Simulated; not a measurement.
Calculated Yb-173 nuclear quadrupole resonance for YbH2

Cell: a structure deposited in the COD whose atoms were relaxed with PBE, the cell held.

Space group Pnma (No. 62); a = 5.8710, b = 3.5610, c = 6.7630 Å.

| site | Wyckoff | site symmetry | x | y | z |
| --- | --- | --- | --- | --- | --- |
| Yb | 4c | .m. | 0.7417 | 0.7500 | 0.1110 |
| H5 | 4c | .m. | 0.8578 | 0.7500 | 0.4287 |
| H9 | 4c | .m. | 0.9714 | 0.7500 | 0.8223 |

One atom of each set is listed.

All values are calculated (DFT, r2SCAN, plane waves and PAW, scalar-relativistic, 500 eV cutoff, Γ-centred 6×9×5 k-points, Fermi–Dirac smearing 0.05 eV), not measured.

Yb-173: I = 5/2, Q = 2800 mb (year-2017 value). Static lattice, zero field.

(1) Predict the zero-field Yb-173 lines of each site.

Results:

(1) For I = 5/2 and η = 0 the lines are 3|C_Q|/20 and twice that; η pulls their ratio below 2. At large η the states mix, and weaker lines appear at sums of the main ones; lines under 5 % of the strongest are left out.

```csv
site,atoms,V_zz (10²¹ V/m²),C_Q (MHz),η,line frequencies (MHz)
Yb,4,-6.11,-414,0.79,"95.0, 113.3, 208.3"
```

Without spin–orbit coupling the gradients at and beside Yb can be off by some per cent, at some sites by more. With a gap of 0.4 eV on this mesh, the gradients can still move by some per cent as the k-mesh gets denser.

The run behind this (12 atoms in its input) took 64 s on one thread of Intel Xeon Platinum 8488C (Sapphire Rapids). Launch command: `dft run input.yaml --threads 1 --pin off --max-ram 3072MiB --backend cpu --events-out ev --progress --plain --runs-dir out`. The host was shared, and the program was a development build.
